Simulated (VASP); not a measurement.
The system is CeO.

```
Ce O
1.0
     5.26637    2.63318    2.63318
     2.63318    5.26637    2.63318
     2.63318    2.63318    5.26637
Ce O
2 2
Direct
  0.00000 0.00000 0.00000
  0.50000 0.50000 0.50000
  0.12500 0.12500 0.12500
  0.62500 0.62500 0.62500
```

The cell comes from a database or a generator and needn't be the stable form of this composition.

Base run:

- Program: VASP 6.6.1
- Functional: PBE
- Potentials or basis: VASP PAW PBE potentials, release 64 (Ce, O)
- Cutoff: 520 eV
- k mesh: 6 × 6 × 6
- Occupations: gaussian, width 0.05 eV
- Spin: collinear spin, antiferromagnetic start
- Starting moments: [1.0, -1.0, 0.0, 0.0] μB
- Hubbard terms: Ce f U = 5 eV

Its results: band gap on the k mesh none (metal or under the smearing width); pressure 25.3 GPa; net moment 0.00 μB per cell; site moments Ce +1.05, -1.05; O +0.01, -0.01 μB.

Q: The run is repeated on the same cell with these changes: functional from PBE to PBEsol; further incar settings from ALGO = Normal; EDIFF = 1e-06; NBANDS = 30 to ALGO = Normal; EDIFF = 1e-07; NBANDS = 30. What comes out?

A: Band gap on the k mesh none (metal or under the smearing width); pressure 19.3 GPa; net moment 0.00 μB per cell; site moments Ce +1.00, -1.00; O +0.02, -0.02 μB.

Caveats: the magnetic or orbital state may not be the lowest; spin-orbit coupling is left out, which moves the levels of the heavy elements; the PAW data sets were made with another functional, which shifts forces and pressure a little (some runs).

Not every run made on this cell is shown here.

Wall times with 4 atoms in the input: PBE+U single point, 5.9 min; PBEsol+U single point, 6.9 min. They ran on one MPI rank of Intel Xeon 6975P-C (Granite Rapids). Launch command: `mpirun -np 1 vasp_std > vasp.out`. This isn't a like-for-like benchmark. The hosts were shared with other jobs, which can slow a run.
